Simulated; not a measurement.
The calculation used DFT PBE, scalar-relativistic, plane waves, PAW. Settings: cutoff 420 eV, Γ-centred meshes spaced at most about 0.3 Å⁻¹, and about 0.25 Å⁻¹ or finer for metals (2π included), Gaussian smearing. No spin polarisation.

These are static total energies at zero pressure.

Two relaxed structures of B3O4:

1.

```
B O
1.0
     1.23164    0.71108   10.04249
    -1.23164    0.71108   10.04249
     0.00000   -1.42217   10.04249
B O
3 4
Cartesian
  0.0000 0.0000 0.0000
  0.0000 0.0000 17.4619
  0.0000 0.0000 12.6656
  0.0000 0.0000 27.0105
  0.0000 0.0000 3.1170
  0.0000 0.0000 20.9845
  0.0000 0.0000 9.1429
```

2.

```
B O
1.0
    -2.85373    2.85373    2.85373
     2.85373   -2.85373    2.85373
     2.85373    2.85373   -2.85373
B O
6 8
Direct
  0.62500 0.75000 0.37500
  0.75000 0.37500 0.62500
  0.25000 0.12500 0.87500
  0.37500 0.62500 0.75000
  0.12500 0.87500 0.25000
  0.87500 0.25000 0.12500
  0.50000 0.00000 0.92976
  0.42977 0.50000 0.00000
  0.00000 0.42977 0.50000
  0.07024 0.07024 0.07024
  0.00000 0.92976 0.50000
  0.57024 0.57024 0.57024
  0.92976 0.50000 0.00000
  0.50000 0.00000 0.42977
```

Question: Which is lower in energy, and by how much?

Answer: Cell 2 is lower, by 298 meV/atom. Cell 1 has space group R-3m (No. 166), 7.5 Å³/atom and no gap on its mesh; cell 2 has space group I-43d (No. 220), 6.6 Å³/atom and no gap. Counting O atoms around B (those within 1.25 times the shortest such distance or 1.15 times the sum of covalent radii; a slash parts the counts of unlike sites), cell 1 has B 3/6 and cell 2 has B 4. In cell 1, around B on a site of symmetry -3m lie 6 O at 1.68 Å; around B on a site of symmetry 3m lie 3 O at 1.51 Å; O on its first site has 3 B at 1.51 Å; 1 more site not described. In cell 2, around B lie 4 O at 1.54 Å; O has 3 B at 1.54 Å. Both come from invented guesses.

Weakly bound directions are ill-defined at this level, which has no dispersion term (R-3m), and this can change margins and order among such cells. In R-3m an odd number of electrons in the primitive cell allows no gap without spin; a larger cell or a magnetic state could open one. A magnetic state wasn't ruled out in cells without spin, among them R-3m, I-43d. Cells relaxed within their symmetry can be saddle points.
